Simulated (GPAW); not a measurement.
Crystal: CuO.

```
Cu O
1.0
     3.42205    0.00000    0.00000
     0.00000    3.42205    0.00000
     0.00000    0.00000    4.26046
Cu O
2 2
Direct
  0.00000 0.50000 0.00000
  0.50000 0.00000 0.50000
  0.00000 0.00000 0.25000
  0.00000 0.00000 0.75000
```

Measurements of this composition are mostly on another form, of space group No. 15.

Base run:

| Property | Result |
| --- | --- |
| Program | GPAW 26.7.0 |
| Functional | r2SCAN |
| Potentials or basis | GPAW PAW data sets (gpaw-data 1.2.1) |
| Cutoff | 800 eV |
| Basis | pw |
| k mesh | 6 × 6 × 5 |
| Occupations | fermi-dirac, width 0.05 eV |
| Spin | no spin polarisation |
| Hubbard terms | Cu d U = 4 eV |

Its results: band gap on the k mesh none (metal or under the smearing width); pressure -5.9 GPa.

After a change of settings the same cell gave: band gap on the k mesh none (metal or under the smearing width); pressure -5.2 GPa. Which change was it?
A. hubbard terms from Cu d U = 4 eV to none
B. hubbard terms from Cu d U = 4 eV to Cu d U = 8 eV
C. hubbard terms from Cu d U = 4 eV to Cu d U = 1 eV

B.

Caveats: with this Cu data set, volumes or pressures lay over 1.5 % or 2 GPa off other programs in two to four cells of ten; the PAW data sets were made with another functional, which shifts forces and pressure a little; the run has no spin polarisation; U without spin polarisation on a metal has little footing.

Runs at the PBE level aren't shown here.

Time and hardware: 3 of the runs behind this (r2SCAN+U single point; inputs of 4 atoms) took 4.7 to 4.8 min of wall time each, on one thread of Arm Neoverse V1. The hosts were shared with other jobs.
